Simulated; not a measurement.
# Is this TiAl₃N₄ structure a true minimum?

The structure comes from a generated guess, relaxed at this level; another structure or a mixture of phases may lie lower.

Method: DFT PBE, scalar-relativistic, plane waves, PAW. Cutoff 420 eV; k points 10×10×10 on the computed 8-atom cell (Γ-centred); Gaussian smearing, width 0.10 eV; collinear spin from starting moments 0.4 0.0 0.0 0.0 0.0 0.0 0.0 0.0 μB.

The cell below (8 atoms, space group Pm-3m (No. 221)) is relaxed within its symmetry.

```xyz
8
Lattice="4.1356 0.0000 0.0000 0.0000 4.1356 0.0000 0.0000 0.0000 4.1356" Properties=species:S:1:pos:R:3 pbc="T T T"
Ti    0.0000    0.0000    0.0000
Al    2.0678    0.0000    2.0678
Al    2.0678    2.0678    0.0000
Al    0.0000    2.0678    2.0678
N     0.0000    2.0678    0.0000
N     2.0678    2.0678    2.0678
N     0.0000    0.0000    2.0678
N     2.0678    0.0000    0.0000
```

For the test it was strained at random (σ = 1.5 % a component), the atoms were moved at random (σ = 0.05 Å), and all was relaxed again on a coarse 6×6×6 mesh (in the run’s order of axes) with 0.20 eV smearing, with no symmetry imposed.

Task: Does it come back?

Result: It returns, within 1 meV/atom of the unmoved cell on that mesh and with the same symmetry when read at 0.1 Å. So it is stable against the distortions that fit this cell and that this random move excites. Modes that don't fit the cell aren't tested. Another cell of TiAl3N4 relaxed alike but without spin, in P4/mmm, lies 59 meV/atom lower, so this cell isn't the stable form at this level.

Wall-clock times with 8 atoms in the input, where recorded: PBE single point, 9.4 s; PBE cell relaxation (3 runs), 3.4 to 7.3 min each. They ran on one thread of Intel Xeon at 2.5 GHz (Skylake/Cascade Lake). Launch command: `dft run input.yaml --threads 1 --pin off --max-ram 2560MiB --backend cpu --events-out ev --progress --plain --runs-dir out`. The times give a sense of scale, and aren't a controlled comparison. The hosts were shared with other jobs. The program was a development build.
